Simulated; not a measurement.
Li3Tm: competing structures

The calculation used DFT PBE, scalar-relativistic, plane waves, PAW, and for the lanthanide a 4f-in-core norm-conserving potential. Settings: cutoff 690 eV, Γ-centred meshes spaced at most about 0.3 Å⁻¹, and about 0.25 Å⁻¹ or finer for metals (2π included), Gaussian smearing. No spin polarisation.

Formation energies are uncorrected and refer to the elements' standard structures at the same level.

Temperature and zero-point effects are left out. Larger cells and other orderings weren't all tried, so the list isn't exhaustive.

Invented guesses were relaxed alike, and ends that match in structure were merged. ΔE counts from the first row. Coordination counts all near atoms (those within 1.25 times the shortest distance at each site; a plus sign parts nearer from farther groups; a slash parts the counts of unlike sites). The ends were matched against large subsets of the Crystallography Open Database and the Materials Project, so a missing match doesn't prove that a structure is unreported.

```csv
#,reached from,type and space group,atoms,Å³/atom,coordination,ΔE (meV/atom),gap on mesh (eV),in databases
1,random cell,P4/mmm (No. 123),4,22.2,"Li 8+4/13, Tm 14",0,0.00,no match
2,random cell,P6/mmm (No. 191),4,23.2,"Li 10, Tm 14",56,0.00,no match
3,ErMg3 type (Fm-3m),"BiF3 (D0_3), Fm-3m (No. 225)",4,22.6,"Li 8+6, Tm 8+6",120,0.00,no match
4,Sc3Al type (Pm-3m),"Cu3Au (L1_2), Pm-3m (No. 221)",4,23.7,"Li 12, Tm 12",144,0.00,no match
5,random cell,Im-3m (No. 229),4,22.4,"Li 6, Tm 6",340,0.00,no match
```

The lowest: Space group P4/mmm (No. 123), tetragonal, a = 3.449 Å, c = 7.482 Å. Around Li on a site of symmetry 4/mmm lie 8 Li at 2.91 Å, 4 Li at 3.45 Å and 2 Tm at 3.74 Å; Li on a site of symmetry 4mm has 4 Li at 2.91 Å, 1 Li at 3.17 Å, 4 Tm at 3.26 Å and 4 Li at 3.45 Å; around Tm lie 8 Li at 3.26 Å, 4 Tm at 3.45 Å and 2 Li at 3.74 Å. Its energy over the elements is +0.12 eV/atom. It can't be a ground state, since the elements alone are lower. An observed structure of this formula, if there is one, may be missing.

Space group P4/mmm (No. 123). a = 3.449 Å, b = 3.449 Å, c = 7.482 Å, α = 90.00°, β = 90.00°, γ = 90.00°
| atom | site | symmetry | x | y | z |
| --- | --- | --- | --- | --- | --- |
| Li | 1c | 4/mmm | 0.5000 | 0.5000 | 0.0000 |
| Li | 2g | 4mm | 0.0000 | 0.0000 | 0.2117 |
| Tm | 1d | 4/mmm | 0.5000 | 0.5000 | 0.5000 |

The second: Space group P6/mmm (No. 191), hexagonal, a = 5.822 Å, c = 3.165 Å. Around Li lie 4 Li at 2.91 Å, 2 Li at 3.16 Å and 4 Tm at 3.31 Å; Tm has 2 Tm at 3.16 Å and 12 Li at 3.31 Å. Counting all near atoms, the first has Li 8+4/13, Tm 14 and the second has Li 10, Tm 14. Shaken at random and relaxed again, row 2 came back. Cells without such a test can be saddle points.

```xyz
4
Lattice="5.8224 0.0000 0.0000 -2.9112 5.0424 0.0000 0.0000 0.0000 3.1649" Properties=species:S:1:pos:R:3 pbc="T T T"
Li    2.9112    0.0000    1.5824
Li   -1.4556    2.5212    1.5824
Li    1.4556    2.5212    1.5824
Tm    0.0000    0.0000    0.0000
```

Some structure types and database cells were kept out of the candidates from the start, so a known form may be missing.

The lanthanide is trivalent by construction, without f bands, f moments or other valences. The reference runs of the other elements, and any phases without the lanthanide, used 420 eV, which shifts energies against them by under 10 meV/atom. The lanthanide's reference is the lowest of its hcp, dhcp and fcc cells.
